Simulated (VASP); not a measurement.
# InGaAs2 (P-4m2) in VASP: notebook

The runs below take InGaAs2 through relaxation of cell and atoms, with PBEsol.

Program: VASP 6.6.1. These are calculated values, not measurements. Logs are shortened: lines on timing, memory, paths and dates and some standing lists are left out, and cuts for length are marked.

## (1) Starting point

It takes space group P-4m2 (No. 115, tetragonal). Conventional cell: a = 4.133 Å, b = 4.133 Å, c = 5.845 Å, α = 90.00°, β = 90.00°, γ = 90.00°. Around Ga (site symmetry -4m2) lie 4 As at 2.53 Å. Around In (site symmetry -4m2) lie 4 As at 2.53 Å. As (site symmetry 2mm) is surrounded by 2 Ga at 2.53 Å and 2 In at 2.53 Å.

The cell was built by a generator and needn't be a form met in nature.

## (2) Relaxation of cell and atoms, PBEsol

INCAR reads:

```
PREC = Accurate
ENCUT = 600
EDIFF = 1E-6
ISMEAR = 0
SIGMA = 0.03
LREAL = False
LASPH = True
NELM = 80
ALGO = Normal
ISIF = 3
LWAVE = False
LCHARG = False
GGA = PS
IBRION = 2
NSW = 90
EDIFFG = -0.01
KPAR = 4
```

KPOINTS reads:

```
regular mesh
0
Gamma
  6 6 6
```

POSCAR reads:

```
InGaAs2
1.0
    5.8448500000      0.0000000000      0.0000000000
    0.0000000000     -5.8448500000      0.0000000000
    0.0000000000      0.0000000000     -5.8448500000
Ga In As
2 2 4
Direct
    0.0000000000      0.5000000000      0.5000000000
    0.5000000000      0.0000000000      0.5000000000
    0.5000000000      0.5000000000      0.0000000000
    0.0000000000      0.0000000000      0.0000000000
    0.2500000000      0.2500000000      0.2500000000
    0.7500000000      0.7500000000      0.2500000000
    0.7500000000      0.2500000000      0.7500000000
    0.2500000000      0.7500000000      0.7500000000
```

Potentials or basis: VASP PAW PBE potentials, release 64 (Ga_d, In_d, As).

The run is started by

```bash
> cat potpaw_PBE.64/Ga_d/POTCAR potpaw_PBE.64/In_d/POTCAR potpaw_PBE.64/As/POTCAR > POTCAR
> mpirun -np 4 vasp_std > vasp.out
```

OUTCAR:

```text
PREC = Accurate
   ENCUT = 600
   EDIFF = 1E-6
   ISMEAR = 0
   LREAL = False
   LASPH = True
   NELM = 80
   ISIF = 3
   GGA = PS
   IBRION = 2
   NSW = 90
   EDIFFG = -0.01

 ion  position               nearest neighbor table
   1  0.000  0.500  0.500-   5 2.53   6 2.53   7 2.53   8 2.53
   2  0.500  0.000  0.500-   5 2.53   6 2.53   7 2.53   8 2.53
   3  0.500  0.500  0.000-   5 2.53   6 2.53   7 2.53   8 2.53
   4  0.000  0.000  0.000-   5 2.53   6 2.53   7 2.53   8 2.53
   5  0.250  0.250  0.250-   1 2.53   2 2.53   3 2.53   4 2.53
   6  0.750  0.750  0.250-   1 2.53   2 2.53   3 2.53   4 2.53
   7  0.750  0.250  0.750-   1 2.53   2 2.53   3 2.53   4 2.53
   8  0.250  0.750  0.750-   1 2.53   2 2.53   3 2.53   4 2.53

  LATTYP: Found a simple cubic cell.
 ALAT       =     5.8448500000

  Lattice vectors:

 A1 = (   5.8448500000,   0.0000000000,   0.0000000000)
 A2 = (   0.0000000000,  -5.8448500000,   0.0000000000)
 A3 = (   0.0000000000,   0.0000000000,  -5.8448500000)

Analysis of symmetry for initial positions (statically):
=====================================================================
 Subroutine PRICEL returns following result:

  LATTYP: Found a simple tetragonal cell.
 ALAT       =     4.1329330700
 C/A-ratio  =     1.4142135624

  Lattice vectors:

 A1 = (   2.9224250000,   2.9224250000,   0.0000000000)
 A2 = (   2.9224250000,  -2.9224250000,   0.0000000000)
 A3 = (   0.0000000000,   0.0000000000,  -5.8448500000)

   2 primitive cells build up your supercell.

 Routine SETGRP: Setting up the symmetry group for a
 simple cubic supercell.

 Subroutine GETGRP returns: Found  8 space group operations
 (whereof  8 operations were pure point group operations)
 out of a pool of 48 trial point group operations.

The static configuration has the point symmetry D_2d.

Analysis of symmetry for dynamics (positions and initial velocities):
=====================================================================
 Subroutine PRICEL returns following result:

  LATTYP: Found a simple tetragonal cell.
 ALAT       =     4.1329330700
 C/A-ratio  =     1.4142135624

  Lattice vectors:

 A1 = (   2.9224250000,   2.9224250000,   0.0000000000)
 A2 = (   2.9224250000,  -2.9224250000,   0.0000000000)
 A3 = (   0.0000000000,   0.0000000000,  -5.8448500000)

   2 primitive cells build up your supercell.

 Routine SETGRP: Setting up the symmetry group for a
 simple cubic supercell.

 Subroutine GETGRP returns: Found  8 space group operations
 (whereof  8 operations were pure point group operations)
 out of a pool of 48 trial point group operations.

The dynamic configuration has the point symmetry D_2d.

[... 88 lines left out ...]
   dimension x,y,z NGXF=    96 NGYF=   96 NGZF=   96
   ions per type =               2   2   4
   NGX,Y,Z   is equivalent  to a cutoff of  13.65, 13.65, 13.65 a.u.
   NGXF,Y,Z  is equivalent  to a cutoff of  27.31, 27.31, 27.31 a.u.
 SYSTEM =  unknown system
   PREC   = accura    normal or accurate (medium, high low for compatibility)
   ISTART =      0    job   : 0-new  1-cont  2-samecut
   ICHARG =      2    charge: 1-file 2-atom 10-const
   ISPIN  =      1    spin polarized calculation?
   LNONCOLLINEAR =      F non collinear calculations
   LSORBIT =      F    spin-orbit coupling
   LASPH  =      T    aspherical Exc in radial PAW
   ENCUT  =  600.0 eV  44.10 Ry    6.64 a.u.  11.67 11.67 11.67*2*pi/ulx,y,z
   NELM   =     80;   NELMIN=  2; NELMDL= -5     # of ELM steps
   EDIFF  = 0.1E-05   stopping-criterion for ELM
   LREAL  =      F    real-space projection
   EDIFFG = -.1E-01   stopping-criterion for IOM
   NSW    =     90    number of steps for IOM
   IBRION =      2    ionic relax: 0-MD 1-quasi-New 2-CG
   NFREE  =      1    steps in history (QN), initial steepest desc. (CG)
   ISIF   =      3    stress and relaxation
   ISYM   =      2    0-nonsym 1-usesym 2-fastsym
   POTIM  = 0.5000    time-step for ionic-motion
   TEBEG  =    0.0;   TEEND  =   0.0 temperature during run
   PSTRESS=    0.0 pullay stress
   NELECT =      72.0000    total number of electrons
   NUPDOWN=      -1.0000    fix difference up-down
   EMIN   =  10.00;   EMAX   =-10.00  energy-range for DOS
   EFERMI =   0.00;   METHOD = LEGACY
   ISMEAR =     0;   SIGMA  =   0.03  broadening in eV -4-tet -1-fermi 0-gaus
   EFERMI_NEDOS =   21; number of points for ismear=-14 and -15
   IALGO  =     38    algorithm
   IMIX   =      4    mixing-type and parameters
     AMIX     =   0.40;   BMIX     =  1.00
     AMIX_MAG =   1.60;   BMIX_MAG =  1.00
  volume/ion in A,a.u.               =      24.96       168.43
  Fermi-wavevector in a.u.,A,eV,Ry     =   1.165232  2.201969 18.473513  1.357765
  Thomas-Fermi vector in A             =   2.301760
   LORBIT       =      0    0 simple, 1 ext, 2 COOP (PROOUT), +10 PAW based schemes
   GGA     = PS    functional components
   LHFCALC =     F    Hartree Fock is set to
   AEXX    =    0.0000 exact exchange contribution
   IVDW    =     0    specifies the selected vdW correction
   LEPSILON=     F    determine dielectric tensor
   LRPA    =     F    only Hartree local field effects (RPA)
 conjugate gradient relaxation of ions
 non-spin polarized calculation
 Gauss-broadening in eV      SIGMA  =   0.03
  energy-cutoff  :      600.00
  volume of cell :      199.67
 maximum number of plane-waves:      6704
 NGX is ok and might be reduce to    48
   NGX = 23   NGY = 23   NGZ = 23

--------------------------------------- Ionic step        1  -------------------------------------------

 number of electron      71.9999970 magnetization

 Free energy of the ion-electron system (eV)
  ---------------------------------------------------
  ext. energy  EPLUGINS =         0.00000000
  ---------------------------------------------------
  free energy    TOTEN  =       -34.66876279 eV

  energy without entropy =      -34.66853246  energy(sigma->0) =      -34.66864762

 E-fermi :   4.2079     XC(G=0):  -9.5371

 val. band max:        4.1990621840   @ k =   0.0000   0.0000   0.0000
 cond. band min:       4.6856087711   @ k =   0.5000   0.5000   0.5000
 fundamental gap:      0.4865465871
 Fermi energy:         4.2078940591

 k-point     1 :       0.0000    0.0000    0.0000
  band No.  band energies     occupation
      1     -10.6009      2.00000
      2     -10.6009      2.00000
      3     -10.6002      2.00000
      4     -10.5190      2.00000
      5     -10.5190      2.00000
      6     -10.4955      2.00000
[... 1430 lines left out ...]
--------------------------------------- Ionic step        9  -------------------------------------------

 number of electron      71.9999954 magnetization

 Free energy of the ion-electron system (eV)
  ---------------------------------------------------
  ext. energy  EPLUGINS =         0.00000000
  ---------------------------------------------------
  free energy    TOTEN  =       -35.00594433 eV

  energy without entropy =      -35.00578761  energy(sigma->0) =      -35.00586597

 E-fermi :   4.0559     XC(G=0):  -9.4618

 val. band max:        4.0559128388   @ k =   0.0000   0.0000   0.0000
 cond. band min:       4.5907903587   @ k =   0.5000   0.5000   0.5000
 fundamental gap:      0.5348775199
 Fermi energy:         4.0559128953

 k-point     1 :       0.0000    0.0000    0.0000
  band No.  band energies     occupation
      1     -10.8301      2.00000
      2     -10.8194      2.00000
      3     -10.8194      2.00000
      4     -10.7591      2.00000
      5     -10.7591      2.00000
      6     -10.7334      2.00000
[... 1130 lines left out ...]
  FREE ENERGIE OF THE ION-ELECTRON SYSTEM (eV)
  ---------------------------------------------------
  free  energy   TOTEN  =       -35.0059443305 eV

  energy  without entropy=      -35.0057876091  energy(sigma->0) =      -35.00586597

 reached required accuracy - stopping structural energy minimisation
```

It took 8.2 min on 4 MPI ranks of Intel Xeon Platinum 8259CL at 2.50GHz (Skylake/Cascade Lake), shared host; peak memory 0.61 GiB.

Results:

```yaml
Free_energy: -35.0059 eV
Relaxed_volume: 25.41 Å³/atom
Relaxed_cell: a = 5.864 Å, b = 5.864 Å, c = 5.911 Å, α = 90.00°, β = 90.00°, γ = 90.00°
Space_group_after_relaxing_to_0.05_Å: P-4m2 (No. 115)
Energy_gained_by_relaxing: 42.1 meV/atom
Ionic_steps: 9
Pressure_after_relaxing: 0.0 GPa
Band_gap_on_the_k_mesh: none (metal or under the smearing width)
```

The path:
```csv
step,energy change (eV),largest force (eV/Å),pressure (GPa),volume (Å³)
1,0.0000,1.3899,1.97,199.67
2,-0.2624,0.4952,-1.34,208.66
3,-0.2667,0.3823,-1.74,209.96
4,-0.3361,0.0314,-0.11,203.54
5,-0.3365,0.0014,0.04,203.04
6,-0.3365,0.0095,0.00,203.17
7,-0.3369,0.0057,0.00,203.22
8,-0.3372,0.0026,-0.05,203.32
9,-0.3372,0.0009,-0.05,203.30
```

Final structure:
```xyz
8
Lattice="5.8644 0.0000 0.0000 0.0000 -5.8644 0.0000 0.0000 0.0000 -5.9114" Properties=species:S:1:pos:R:3 pbc="T T T"
Ga    0.0000   -2.9322   -2.9557
Ga    2.9322    0.0000   -2.9557
In    2.9322   -2.9322    0.0000
In    0.0000    0.0000    0.0000
As    1.4661   -1.4661   -1.5944
As    4.3983   -4.3983   -1.5944
As    4.3983   -1.4661   -4.3170
As    1.4661   -4.3983   -4.3170
```

Caveat: the PAW data sets were made with another functional, which shifts forces and pressure a little.

## (3) Relaxation of cell and atoms, PBEsol

This run uses another cell than the first one, of 25.41 Å³/atom, 1.018 times its volume.

Changes to INCAR since step 2:

```diff
@@ -2,3 +2,3 @@
 ENCUT = 600
-EDIFF = 1E-6
+EDIFF = 1E-7
 ISMEAR = 0
@@ -15,3 +15,3 @@
 NSW = 90
-EDIFFG = -0.01
+EDIFFG = -0.005
 KPAR = 4
```

KPOINTS is that of step 2.

POSCAR reads:

```
InGaAs2                                 
1.0
    5.8644033208     -0.0000000000     -0.0000000000
    0.0000000000     -5.8644033208      0.0000000000
   -0.0000000000     -0.0000000000     -5.9114194926
  Ga              In              As            
     2     2     4
Direct
     0.0000000000000000    0.5000000000000000    0.5000000000000000
     0.5000000000000000    0.0000000000000000    0.5000000000000000
     0.5000000000000000    0.5000000000000000    0.0000000000000000
     0.0000000000000000    0.0000000000000000    0.0000000000000000
     0.2500000000000000    0.2500000000000000    0.2697115253139148
     0.7500000000000000    0.7500000000000000    0.2697115253139148
     0.7500000000000000    0.2500000000000000    0.7302884746860850
     0.2500000000000000    0.7500000000000000    0.7302884746860850
```

Potentials or basis: VASP PAW PBE potentials, release 64 (Ga_d, In_d, As).

The run is started by

```bash
> cat potpaw_PBE.64/Ga_d/POTCAR potpaw_PBE.64/In_d/POTCAR potpaw_PBE.64/As/POTCAR > POTCAR
> mpirun -np 4 vasp_std > vasp.out
```

OUTCAR:

```text
PREC = Accurate
   ENCUT = 600
   EDIFF = 1E-7
   ISMEAR = 0
   LREAL = False
   LASPH = True
   NELM = 80
   ISIF = 3
   GGA = PS
   IBRION = 2
   NSW = 90
   EDIFFG = -0.005

 ion  position               nearest neighbor table
   1  0.000  0.500  0.500-   5 2.48   6 2.48   7 2.48   8 2.48
   2  0.500  0.000  0.500-   5 2.48   6 2.48   7 2.48   8 2.48
   3  0.500  0.500  0.000-   5 2.62   6 2.62   7 2.62   8 2.62
   4  0.000  0.000  0.000-   5 2.62   6 2.62   7 2.62   8 2.62
   5  0.250  0.250  0.270-   1 2.48   2 2.48   3 2.62   4 2.62
   6  0.750  0.750  0.270-   1 2.48   2 2.48   3 2.62   4 2.62
   7  0.750  0.250  0.730-   1 2.48   2 2.48   3 2.62   4 2.62
   8  0.250  0.750  0.730-   1 2.48   2 2.48   3 2.62   4 2.62
[... 7 lines left out ...]
 A1 = (   5.8644033208,   0.0000000000,   0.0000000000)
 A2 = (   0.0000000000,  -5.8644033208,   0.0000000000)
 A3 = (   0.0000000000,   0.0000000000,  -5.9114194926)

Analysis of symmetry for initial positions (statically):
=====================================================================
 Subroutine PRICEL returns following result:

  LATTYP: Found a simple tetragonal cell.
 ALAT       =     4.1467593558
 C/A-ratio  =     1.4255516140

  Lattice vectors:

 A1 = (   2.9322016604,   2.9322016604,   0.0000000000)
 A2 = (   2.9322016604,  -2.9322016604,   0.0000000000)
 A3 = (   0.0000000000,   0.0000000000,  -5.9114194926)

   2 primitive cells build up your supercell.

 Routine SETGRP: Setting up the symmetry group for a
 simple tetragonal supercell.

 Subroutine GETGRP returns: Found  8 space group operations
 (whereof  8 operations were pure point group operations)
 out of a pool of 16 trial point group operations.

The static configuration has the point symmetry D_2d.

[... 206 lines left out ...]
      4.39830     -4.39830     -1.59438        -0.000000     -0.000000      0.001118
      4.39830     -1.46610     -4.31704         0.000000     -0.000000     -0.001118
      1.46610     -4.39830     -4.31704         0.000000     -0.000000     -0.001118
 -----------------------------------------------------------------------------------
    total drift:                                0.000000     -0.000000      0.000000

  FREE ENERGIE OF THE ION-ELECTRON SYSTEM (eV)
  ---------------------------------------------------
  free  energy   TOTEN  =       -35.0063697257 eV

  energy  without entropy=      -35.0062130043  energy(sigma->0) =      -35.00629136

--------------------------------------- Ionic step        2  -------------------------------------------

 number of electron      71.9999954 magnetization

 Free energy of the ion-electron system (eV)
  ---------------------------------------------------
  ext. energy  EPLUGINS =         0.00000000
  ---------------------------------------------------
  free energy    TOTEN  =       -35.00638709 eV

  energy without entropy =      -35.00623036  energy(sigma->0) =      -35.00630873

 E-fermi :   4.0660     XC(G=0):  -9.4663

 val. band max:        4.0660385570   @ k =   0.0000   0.0000   0.0000
 cond. band min:       4.6028514313   @ k =   0.5000   0.5000   0.5000
 fundamental gap:      0.5368128743
 Fermi energy:         4.0660386121

 k-point     1 :       0.0000    0.0000    0.0000
  band No.  band energies     occupation
      1     -10.8223      2.00000
      2     -10.8115      2.00000
      3     -10.8115      2.00000
      4     -10.7509      2.00000
      5     -10.7509      2.00000
      6     -10.7252      2.00000
[... 1093 lines left out ...]
     42       7.8689      0.00000
     43       8.7937      0.00000

 [... further k-points ...]
[... 5 lines left out ...]
  --------------------------------------------------------------------------------------
  -------------------------------------------------------------------------------------
  Total        0.0222168      0.0222168      0.0302286      0.0000000     -0.0000000      0.0000000
  in kB        0.1752678      0.1752678      0.2384731      0.0000000     -0.0000000      0.0000000
  external PRESSURE =       0.1963362 kB  Pullay stress =       0.0000000 kB

 VOLUME and BASIS-vectors are now :
 -----------------------------------------------------------------------------
  energy-cutoff  :      600.00
  volume of cell :      203.09
      direct lattice vectors                 reciprocal lattice vectors
     5.862263188  0.000000000  0.000000000     0.170582584  0.000000000  0.000000000
     0.000000000 -5.862263188  0.000000000     0.000000000 -0.170582584  0.000000000
     0.000000000  0.000000000 -5.909615894     0.000000000  0.000000000 -0.169215735

 POSITION                                       TOTAL-FORCE (eV/Angst)
 -----------------------------------------------------------------------------------
      0.00000     -2.93113     -2.95481         0.000000     -0.000000      0.000000
      2.93113     -5.86226     -2.95481        -0.000000     -0.000000      0.000000
      2.93113     -2.93113     -5.90962        -0.000000      0.000000      0.000000
      5.86226     -5.86226     -5.90962        -0.000000      0.000000      0.000000
      1.46557     -1.46557     -1.59384        -0.000000     -0.000000     -0.000433
      4.39670     -4.39670     -1.59384         0.000000     -0.000000     -0.000433
      4.39670     -1.46557     -4.31578         0.000000     -0.000000      0.000433
      1.46557     -4.39670     -4.31578        -0.000000     -0.000000      0.000433
 -----------------------------------------------------------------------------------
    total drift:                                0.000000      0.000000     -0.000000

  FREE ENERGIE OF THE ION-ELECTRON SYSTEM (eV)
  ---------------------------------------------------
  free  energy   TOTEN  =       -35.0063870858 eV

  energy  without entropy=      -35.0062303644  energy(sigma->0) =      -35.00630873

 reached required accuracy - stopping structural energy minimisation
```

OSZICAR:

```text
N       E                     dE             d eps       ncg     rms          rms(c)
DAV:   1     0.710900192018E+03    0.71090E+03   -0.35157E+04  3459   0.230E+03
DAV:   2     0.834890500697E+02   -0.62741E+03   -0.61450E+03  3552   0.579E+02
DAV:   3    -0.280700052998E+02   -0.11156E+03   -0.10836E+03  3953   0.214E+02
DAV:   4    -0.357103002397E+02   -0.76403E+01   -0.75720E+01  4336   0.526E+01
[... 15 lines left out ...]
DAV:   3    -0.350063913224E+02    0.11569E-03   -0.29623E-04  4626   0.218E-01    0.190E-02
DAV:   4    -0.350063874717E+02    0.38507E-05   -0.28469E-05  3944   0.464E-02    0.131E-02
DAV:   5    -0.350063866638E+02    0.80792E-06   -0.22726E-06  4610   0.125E-02    0.596E-03
DAV:   6    -0.350063870110E+02   -0.34726E-06   -0.44316E-07  3466   0.575E-03    0.106E-03
DAV:   7    -0.350063870858E+02   -0.74740E-07   -0.41628E-08  2034   0.175E-03
   2 F= -.35006387E+02 E0= -.35006309E+02  d E =-.173600E-04
```

Wall time 2.5 min (4 MPI ranks of Intel Xeon Platinum 8259CL at 2.50GHz (Skylake/Cascade Lake), shared host); peak memory 0.61 GiB.

What came out:

* Free energy: -35.0064 eV
* Relaxed volume: 25.39 Å³/atom
* Relaxed cell: a = 5.862 Å, b = 5.862 Å, c = 5.910 Å, α = 90.00°, β = 90.00°, γ = 90.00°
* Space group after relaxing (to 0.05 Å): P-4m2 (No. 115)
* Energy gained by relaxing: 0.0 meV/atom
* Ionic steps: 2
* Pressure after relaxing: 0.0 GPa
* Band gap on the k mesh: none (metal or under the smearing width)

Final structure:
```
CELL_PARAMETERS angstrom
5.86226 0.00000 0.00000
0.00000 -5.86226 0.00000
0.00000 0.00000 -5.90962
ATOMIC_POSITIONS crystal
Ga 0.00000 0.50000 0.50000
Ga 0.50000 0.00000 0.50000
In 0.50000 0.50000 0.00000
In 0.00000 0.00000 0.00000
As 0.25000 0.25000 0.26970
As 0.75000 0.75000 0.26970
As 0.75000 0.25000 0.73030
As 0.25000 0.75000 0.73030
```

Caveat: the PAW data sets were made with another functional, which shifts forces and pressure a little.
